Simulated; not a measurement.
The calculation used an electronic-structure code, DFT PBE, scalar-relativistic, plane waves, PAW. Plane waves to 420 eV, a 6×6×6 mesh through Γ for the 8-atom cell and 0.02 eV Gaussian smearing; no spin polarisation.

Formation energies are uncorrected and count from the elements' standard states at the same level.

**Question.** Propose a candidate for a tetragonal semiconductor that holds Te and 2 more elements, with a gap near 2.4 eV, a formation energy near −0.72 eV/atom and a density near 3.95 g/cm³, in a cell of 8 atoms. Its symmetry should be I-42m (No. 121).

**Answer.** Mg3BeTe4, space group I-42m (No. 121). Mg on a site of symmetry -4 has 4 Te at 2.80 Å; Mg on a site of symmetry -42m is surrounded by 4 Te at 2.84 Å; around Be lie 4 Te at 2.48 Å; Te has 1 Be at 2.48 Å and 3 Mg at 2.80–2.84 Å.

```cif
data_structure
_symmetry_space_group_name_H-M 'P 1'
_symmetry_Int_Tables_number 1
_cell_length_a 7.6890
_cell_length_b 7.6890
_cell_length_c 7.6890
_cell_angle_alpha 131.560
_cell_angle_beta 131.560
_cell_angle_gamma 70.925
_cell_volume 249.25
loop_
_atom_site_label
_atom_site_type_symbol
_atom_site_fract_x
_atom_site_fract_y
_atom_site_fract_z
_atom_site_occupancy
Mg1 Mg 0.25000 0.75000 0.50000 1
Mg2 Mg 0.75000 0.25000 0.50000 1
Mg3 Mg 0.50000 0.50000 0.00000 1
Be1 Be 0.00000 0.00000 0.00000 1
Te1 Te 0.65810 0.65810 0.54700 1
Te2 Te 0.11110 0.11110 0.45300 1
Te3 Te 0.34190 0.88890 0.00000 1
Te4 Te 0.88890 0.34190 0.00000 1
```

| Item | Value |
| --- | --- |
| Volume per atom | 31.16 Å³ |
| Density | 3.95 g/cm³ |
| Formation energy | −0.724 eV/atom |
| Gap on the 6×6×6 mesh of the 8-atom cell | 2.41 eV |

The cell was found from a proposed guess, not taken from experiment. The answer needn't be unique; the calculation gave this one.

These runs have no spin–orbit coupling, which can matter for Te. Kohn–Sham gaps at this level usually fall short of measured ones. The missing spin–orbit coupling can work the other way here. The reference form of Te is held partly by dispersion forces, which this level lacks. A later test with randomly moved atoms came back to the same energy, though modes that don't fit the test's cell weren't probed.

Of two of the runs behind this (PBE cell relaxation; inputs of 8 atoms), the shorter took 32 s of wall time and the longer 73 s, on one thread of Intel Xeon 6975P-C (Granite Rapids). Launch command: `dft run input.yaml --threads 1 --pin off --max-ram 2560MiB --backend cpu --events-out ev --progress --plain --runs-dir out`. The hosts were shared, and the program was a development build.
